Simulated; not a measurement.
# Structures of CsP₃: which is lowest?

Plane-wave DFT with scalar-relativistic PAW potentials, cutoff 420 eV, Γ-centred meshes chosen by cell and gap, Gaussian smearing with energies taken to zero width. Every cell was relaxed (cell and atoms) in a run of its own, within the symmetry of its start. Functional: PBE.

Relaxed structures (starts from databases or built by putting these elements on another compound's sites):
A. I4/mmm, 4 atoms in the computed cell, a = 4.761 Å, c = 8.090 Å; sites (symmetry × multiplicity) Cs 4/mmm × 2, P -4m2 × 4 + 4/mmm × 2; start: built
B. Fm-3m, 4 atoms in the computed cell, a = 7.169 Å; sites (symmetry × multiplicity) Cs m-3m × 4, P -43m × 8 + m-3m × 4; start: built
C. P6_3/mmc, 8 atoms in the computed cell, a = 5.922 Å, c = 10.239 Å; sites (symmetry × multiplicity) Cs -6m2 × 2, P -6m2 × 2 + 3m. × 4; start: built

**Question.** Rank them by energy. Could pressure change the order?

**Answer.**
| structure | group | E − E(lowest) (meV/atom) | V (Å³/atom) | gap on mesh (eV) |
| --- | --- | --- | --- | --- |
| C | P6_3/mmc | 0.0 | 38.88 | 0.00 |
| A | I4/mmm | 225 | 22.92 | 0.00 |
| B | Fm-3m | 234 | 23.02 | 0.00 |

C is lowest, 225 meV/atom under A. A is denser by 15.96 Å³/atom, so pressure favours it: ΔE/ΔV, with ΔE in eV and 1 eV/Å³ = 160.2 GPa, gives about 2.3 GPa for equal enthalpy if both cells were rigid, a rough figure since the two compress differently. Other structures may lie lower than all of these, and vibrations aren't counted.

Spin-orbit coupling is left out, which matters for the bands of heavy elements.

Run times: 3 timed runs behind this (PBE cell relaxation; inputs of 4 to 8 atoms) needed 12 to 28 s of wall time each, on one thread of Intel Xeon 6975P-C (Granite Rapids). Launch command: `dft run input.yaml --threads 1 --pin off --max-ram 2560MiB --backend cpu --events-out ev --progress --plain --runs-dir out`. The hosts were shared with other jobs. The program was a development build.
